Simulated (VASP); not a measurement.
# TaS2 in VASP: single point with PBEsol+D4

Aim: the single point of TaS2 with PBEsol+D4.

All numbers are computed with VASP 6.6.1; they aren't measurements. Logs are shortened: lines on timing, memory, paths and dates and some standing lists are left out, and cuts for length are marked.

### 1 The slab as given

The cell holds a slab with vacuum, 3 atoms: a = 3.236 Å, b = 3.236 Å, c = 24.520 Å, α = 90.00°, β = 90.00°, γ = 120.00°.

The cell was built by a generator and needn't be a form met in nature.

### 2 Single point, PBEsol+D4

Contents of INCAR:

```
SYSTEM = TaS2
PREC = Accurate
ENCUT = 520
EDIFF = 1E-7
ISMEAR = 0
SIGMA = 0.04
LREAL = .FALSE.
LASPH = .TRUE.
NELM = 100
ALGO = Fast
ISIF = 2
LWAVE = .FALSE.
LCHARG = .FALSE.
LDIPOL = .TRUE.
IDIPOL = 3
DIPOL = 0.5 0.5 0.366
GGA = PS
IVDW = 13
NBANDS = 18
```

Contents of KPOINTS:

```
Automatic mesh
0
G
  12 12 1
  0 0 0
```

Contents of POSCAR:

```
TaS2
1.0
    3.2356011325      0.0000000000      0.0000000000
   -1.6178005663      2.8021127773      0.0000000000
    0.0000000000      0.0000000000     24.5200000000
S Ta
2 1
Direct
    0.6666666667      0.3333333333      0.3015652043
    0.6666666667      0.3333333333      0.4300863930
    0.3333333333      0.6666666667      0.3660384019
```

Potentials or basis: VASP PAW PBE potentials, release 64 (S, Ta_pv).

The run is started by

```bash
$ cat potpaw_PBE.64/S/POTCAR potpaw_PBE.64/Ta_pv/POTCAR > POTCAR
$ mpirun -np 1 vasp_std > vasp.out
```

OUTCAR:

```text
SYSTEM = TaS2
   PREC = Accurate
   ENCUT = 520
   EDIFF = 1E-7
   ISMEAR = 0
   LREAL = .FALSE.
   LASPH = .TRUE.
   NELM = 100
   ISIF = 2
   GGA = PS
   IVDW = 13

 ion  position               nearest neighbor table
   1  0.667  0.333  0.302-   3 2.45   3 2.45   3 2.45
   2  0.667  0.333  0.430-   3 2.44   3 2.44   3 2.44
   3  0.333  0.667  0.366-   2 2.44   2 2.44   2 2.44   1 2.45   1 2.45   1 2.45

  LATTYP: Found a hexagonal cell.
 ALAT       =     3.2356011325
 C/A-ratio  =     7.5781899548

  Lattice vectors:

 A1 = (   3.2356011325,   0.0000000000,   0.0000000000)
 A2 = (  -1.6178005663,   2.8021127773,   0.0000000000)
 A3 = (   0.0000000000,   0.0000000000,  24.5200000000)

Analysis of symmetry for initial positions (statically):
=====================================================================
 Subroutine PRICEL returns:
 Original cell was already a primitive cell.

 Routine SETGRP: Setting up the symmetry group for a
 hexagonal supercell.

 Subroutine GETGRP returns: Found  6 space group operations
 (whereof  6 operations were pure point group operations)
 out of a pool of 24 trial point group operations.

The static configuration has the point symmetry C_3v.

Analysis of symmetry for dynamics (positions and initial velocities):
=====================================================================
 Subroutine PRICEL returns:
 Original cell was already a primitive cell.

 Routine SETGRP: Setting up the symmetry group for a
 hexagonal supercell.

 Subroutine GETGRP returns: Found  6 space group operations
 (whereof  6 operations were pure point group operations)
 out of a pool of 24 trial point group operations.

The dynamic configuration has the point symmetry C_3v.

 Subroutine INISYM returns: Found  6 space group operations
 (whereof  6 operations are pure point group operations),
 and found     1 'primitive' translations

----------------------------------------------------------------------------------------

                                     Primitive cell

  volume of cell :     222.3111

  direct lattice vectors                    reciprocal lattice vectors
     3.235601132  0.000000000  0.000000000     0.309061581  0.178436787  0.000000000
    -1.617800566  2.802112777  0.000000000     0.000000000  0.356873573  0.000000000
     0.000000000  0.000000000 24.520000000     0.000000000  0.000000000  0.040783034

  length of vectors
     3.235601132  3.235601133 24.520000000     0.356873573  0.356873573  0.040783034

  position of ions in fractional coordinates (direct lattice)
     0.666666667  0.333333333  0.301565204
     0.666666667  0.333333333  0.430086393
     0.333333333  0.666666667  0.366038402

  ion indices of the primitive-cell ions
   primitive index   ion index
                 1           1
                 2           2
                 3           3

----------------------------------------------------------------------------------------

 KPOINTS: Automatic mesh

Automatic generation of k-mesh.
 Grid dimensions read from file:
 generate k-points for:   12   12    1

 Generating k-lattice:

  Cartesian coordinates                     Fractional coordinates (reciprocal lattice)
     0.025755132  0.014869732  0.000000000     0.083333333 -0.000000000  0.000000000
     0.000000000  0.029739464  0.000000000     0.000000000  0.083333333  0.000000000
     0.000000000  0.000000000  0.040783034     0.000000000  0.000000000  1.000000000

  Length of vectors
     0.029739464  0.029739464  0.040783034

  Shift w.r.t. Gamma in fractional coordinates (k-lattice)
     0.000000000  0.000000000  0.000000000

 Subroutine IBZKPT returns following result:
 ===========================================

 Found     19 irreducible k-points:

 Following reciprocal coordinates:
            Coordinates               Weight
  0.000000  0.000000  0.000000      1.000000
  0.083333 -0.000000  0.000000      6.000000
  0.166667 -0.000000  0.000000      6.000000
  0.250000 -0.000000  0.000000      6.000000
  0.333333  0.000000  0.000000      6.000000
  0.416667 -0.000000  0.000000      6.000000
[... 11 lines left out ...]
  0.333333  0.250000  0.000000     12.000000
  0.333333  0.333333  0.000000      2.000000
   k-points           NKPTS =     19   k-points in BZ     NKDIM =     19   number of bands    NBANDS=     18
   number of dos      NEDOS =    301   number of ions     NIONS =      3
   total plane-waves  NPLWV = 110592
   dimension x,y,z NGX =    24 NGY =   24 NGZ =  192
   dimension x,y,z NGXF=    48 NGYF=   48 NGZF=  384
   ions per type =               2   1
   NGX,Y,Z   is equivalent  to a cutoff of  12.33, 12.33, 13.02 a.u.
   NGXF,Y,Z  is equivalent  to a cutoff of  24.66, 24.66, 26.04 a.u.
 SYSTEM =  TaS2
   PREC   = accura    normal or accurate (medium, high low for compatibility)
   ISTART =      0    job   : 0-new  1-cont  2-samecut
   ICHARG =      2    charge: 1-file 2-atom 10-const
   ISPIN  =      1    spin polarized calculation?
   LNONCOLLINEAR =      F non collinear calculations
   LSORBIT =      F    spin-orbit coupling
   LASPH  =      T    aspherical Exc in radial PAW
   ENCUT  =  520.0 eV  38.22 Ry    6.18 a.u.   6.02  6.02 45.59*2*pi/ulx,y,z
   NELM   =    100;   NELMIN=  2; NELMDL= -5     # of ELM steps
   EDIFF  = 0.1E-06   stopping-criterion for ELM
   LREAL  =      F    real-space projection
   EDIFFG = 0.1E-05   stopping-criterion for IOM
   NSW    =      0    number of steps for IOM
   IBRION =     -1    ionic relax: 0-MD 1-quasi-New 2-CG
   NFREE  =      0    steps in history (QN), initial steepest desc. (CG)
   ISIF   =      2    stress and relaxation
   ISYM   =      2    0-nonsym 1-usesym 2-fastsym
   POTIM  = 0.5000    time-step for ionic-motion
   TEBEG  =    0.0;   TEEND  =   0.0 temperature during run
   PSTRESS=    0.0 pullay stress
   NELECT =      23.0000    total number of electrons
   NUPDOWN=      -1.0000    fix difference up-down
   EMIN   =  10.00;   EMAX   =-10.00  energy-range for DOS
   EFERMI =   0.00;   METHOD = LEGACY
   ISMEAR =     0;   SIGMA  =   0.04  broadening in eV -4-tet -1-fermi 0-gaus
   EFERMI_NEDOS =   21; number of points for ismear=-14 and -15
   IALGO  =     68    algorithm
   IMIX   =      4    mixing-type and parameters
     AMIX     =   0.40;   BMIX     =  1.00
     AMIX_MAG =   1.60;   BMIX_MAG =  1.00
  volume/ion in A,a.u.               =      74.10       500.08
  Fermi-wavevector in a.u.,A,eV,Ry     =   0.768535  1.452321  8.036231  0.590646
  Thomas-Fermi vector in A             =   1.869329
   LORBIT       =      0    0 simple, 1 ext, 2 COOP (PROOUT), +10 PAW based schemes
   GGA     = PS    functional components
   LHFCALC =     F    Hartree Fock is set to
   AEXX    =    0.0000 exact exchange contribution
   IVDW    =    13    specifies the selected vdW correction
   LEPSILON=     F    determine dielectric tensor
   LRPA    =     F    only Hartree local field effects (RPA)
 non-spin polarized calculation
 RMM-DIIS sequential band-by-band and
 Gauss-broadening in eV      SIGMA  =   0.04
  energy-cutoff  :      520.00
  volume of cell :      222.31
 maximum number of plane-waves:      6043
   NGX = 13   NGY = 13   NGZ = 91

 number of electron      23.0000002 magnetization

 dipolmoment           0.000000      0.000000     -0.001260 electrons x Angstroem

 Free energy of the ion-electron system (eV)
  ---------------------------------------------------
  ext. energy  EPLUGINS =         0.00000000
  ---------------------------------------------------
  free energy    TOTEN  =       -24.56028428 eV

  energy without entropy =      -24.55832066  energy(sigma->0) =      -24.55930247

 E-fermi :  -3.2226     XC(G=0):  -3.0893

 val. band max:       -3.2464957217   @ k =   0.2500  -0.0000   0.0000
 cond. band min:      -3.0884898098   @ k =   0.3333   0.1667   0.0000
 fundamental gap:      0.1580059119
 Fermi energy:        -3.2226030345

 k-point     1 :       0.0000    0.0000    0.0000
  band No.  band energies     occupation
      1     -37.4548      2.00000
      2     -37.2662      2.00000
      3     -37.2662      2.00000
      4     -17.4063      2.00000
      5     -15.7777      2.00000
      6      -9.0282      2.00000
[... 10 lines left out ...]
     17       1.9059      0.00000
     18       2.5025      0.00000

 k-point     2 :       0.0833   -0.0000    0.0000
  band No.  band energies     occupation
      1     -37.4494      2.00000
      2     -37.2949      2.00000
      3     -37.2727      2.00000
      4     -17.2942      2.00000
      5     -15.7424      2.00000
      6      -8.8932      2.00000
[... 10 lines left out ...]
     17       2.3221      0.00000
     18       2.7101      0.00000

 k-point     3 :       0.1667   -0.0000    0.0000
  band No.  band energies     occupation
      1     -37.4344      2.00000
      2     -37.3723      2.00000
      3     -37.2903      2.00000
      4     -16.9766      2.00000
      5     -15.6423      2.00000
      6      -8.5278      2.00000
[... 10 lines left out ...]
     17       2.8967      0.00000
     18       3.0067      0.00000

 k-point     4 :       0.2500   -0.0000    0.0000
  band No.  band energies     occupation
      1     -37.4761      2.00000
      2     -37.4140      2.00000
      3     -37.3143      2.00000
      4     -16.5094      2.00000
      5     -15.4959      2.00000
      6      -8.1463      2.00000
[... 10 lines left out ...]
     17       3.4568      0.00000
     18       3.6061      0.00000

 k-point     5 :       0.3333    0.0000    0.0000
  band No.  band energies     occupation
      1     -37.5780      2.00000
      2     -37.3934      2.00000
      3     -37.3381      2.00000
      4     -15.9882      2.00000
      5     -15.3360      2.00000
      6      -8.4371      2.00000
[... 10 lines left out ...]
     17       3.7657      0.00000
     18       4.2765      0.00000

 k-point     6 :       0.4167   -0.0000    0.0000
  band No.  band energies     occupation
      1     -37.6513      2.00000
      2     -37.3783      2.00000
      3     -37.3555      2.00000
      4     -15.5560      2.00000
      5     -15.2081      2.00000
      6      -8.9377      2.00000
[... 10 lines left out ...]
     17       3.0763      0.00000
     18       4.6867      0.00000

 k-point     7 :       0.5000   -0.0000    0.0000
  band No.  band energies     occupation
      1     -37.6779      2.00000
      2     -37.3728      2.00000
      3     -37.3618      2.00000
      4     -15.3830      2.00000
      5     -15.1582      2.00000
      6      -9.1401      2.00000
[... 10 lines left out ...]
     17       2.4685      0.00000
     18       4.8621      0.00000

 k-point     8 :       0.0833    0.0833    0.0000
  band No.  band energies     occupation
      1     -37.4392      2.00000
      2     -37.3464      2.00000
      3     -37.2862      2.00000
      4     -17.0792      2.00000
      5     -15.6745      2.00000
      6      -8.6397      2.00000
[... 10 lines left out ...]
     17       2.7662      0.00000
     18       2.8835      0.00000
[... 124 lines left out ...]
     17       4.4036      0.00000
     18       4.7520      0.00000

 k-point    15 :       0.3333    0.1667    0.0000
  band No.  band energies     occupation
      1     -37.6268      2.00000
      2     -37.4155      2.00000
      3     -37.3728      2.00000
      4     -15.4003      2.00000
      5     -15.1401      2.00000
      6      -8.6068      2.00000
[... 10 lines left out ...]
     17       3.5956      0.00000
     18       5.2690      0.00000

 k-point    16 :       0.4167    0.1667    0.0000
  band No.  band energies     occupation
      1     -37.6444      2.00000
      2     -37.4267      2.00000
      3     -37.3680      2.00000
      4     -15.2487      2.00000
      5     -15.0913      2.00000
      6      -8.7353      2.00000
[... 10 lines left out ...]
     17       3.0333      0.00000
     18       5.7483      0.00000

 k-point    17 :       0.2500    0.2500    0.0000
  band No.  band energies     occupation
      1     -37.6026      2.00000
      2     -37.4406      2.00000
      3     -37.3728      2.00000
      4     -15.4060      2.00000
      5     -15.1340      2.00000
      6      -8.3535      2.00000
[... 10 lines left out ...]
     17       4.1634      0.00000
     18       5.1295      0.00000

 k-point    18 :       0.3333    0.2500    0.0000
  band No.  band energies     occupation
      1     -37.6074      2.00000
      2     -37.4818      2.00000
      3     -37.3653      2.00000
      4     -15.1713      2.00000
      5     -15.0500      2.00000
      6      -8.3208      2.00000
[... 10 lines left out ...]
     17       3.6987      0.00000
     18       4.9942      0.00000

 k-point    19 :       0.3333    0.3333    0.0000
  band No.  band energies     occupation
      1     -37.5762      2.00000
      2     -37.5303      2.00000
      3     -37.3625      2.00000
      4     -15.0875      2.00000
      5     -15.0125      2.00000
      6      -8.3754      2.00000
[... 10 lines left out ...]
     17       3.9688      0.00000
     18       4.4119      0.00000

------------------------ aborting loop because EDIFF is reached ----------------------------------------

 vacuum level on the upper side and lower side of the slab       (xc-potential included)        -0.077        -0.050

  DFT-D4 for vdW energy calculation

  Edisp (eV):   -0.38046

  FORCE on cell =-STRESS in cart. coord.  units (eV):
  Direction    XX          YY          ZZ          XY          YZ          ZX
  --------------------------------------------------------------------------------------
  -------------------------------------------------------------------------------------
  Total       1.57371     1.57371     0.03382    -0.00000     0.00000    -0.00000
  in kB      11.34158    11.34158     0.24372    -0.00000     0.00000    -0.00000
  external pressure =        7.64 kB  Pullay stress =        0.00 kB

 VOLUME and BASIS-vectors are now :
 -----------------------------------------------------------------------------
  energy-cutoff  :      520.00
  volume of cell :      222.31
      direct lattice vectors                 reciprocal lattice vectors
     3.235601132  0.000000000  0.000000000     0.309061581  0.178436787  0.000000000
    -1.617800566  2.802112777  0.000000000     0.000000000  0.356873573  0.000000000
     0.000000000  0.000000000 24.520000000     0.000000000  0.000000000  0.040783034

 POSITION                                       TOTAL-FORCE (eV/Angst)
 -----------------------------------------------------------------------------------
      1.61780      0.93404      7.39438        -0.000000      0.000000      0.049387
      1.61780      0.93404     10.54572         0.000000      0.000000      0.083948
     -0.00000      1.86808      8.97526        -0.000000      0.000000     -0.133334
 -----------------------------------------------------------------------------------
    total drift:                               -0.000000      0.000000      0.000152

  FREE ENERGIE OF THE ION-ELECTRON SYSTEM (eV)
  ---------------------------------------------------
  free  energy   TOTEN  =       -24.9407454698 eV

  energy  without entropy=      -24.9387818479  energy(sigma->0) =      -24.93976366

 vacuum level on the upper side and lower side of the slab         2.626         2.652
```

It took 1.7 min on 1 thread of AMD EPYC 7R13 (Zen 3), shared host; peak memory 0.32 GiB.

What came out:

```yaml
Free_energy: -24.9407 eV
Largest_force: 0.133 eV/Å
Band_gap_on_the_k_mesh: none (metal or under the smearing width)
Dispersion_energy_per_atom: -0.127 eV
```

Forces in eV/Å, atoms in the order of the input:
```
S    0.000  0.000  0.049
S    0.000  0.000  0.084
Ta   0.000  0.000 -0.133
```

Caveat: the PAW data sets were made with another functional, which shifts forces and pressure a little. Spin-orbit coupling is left out, which matters for the levels of Ta.
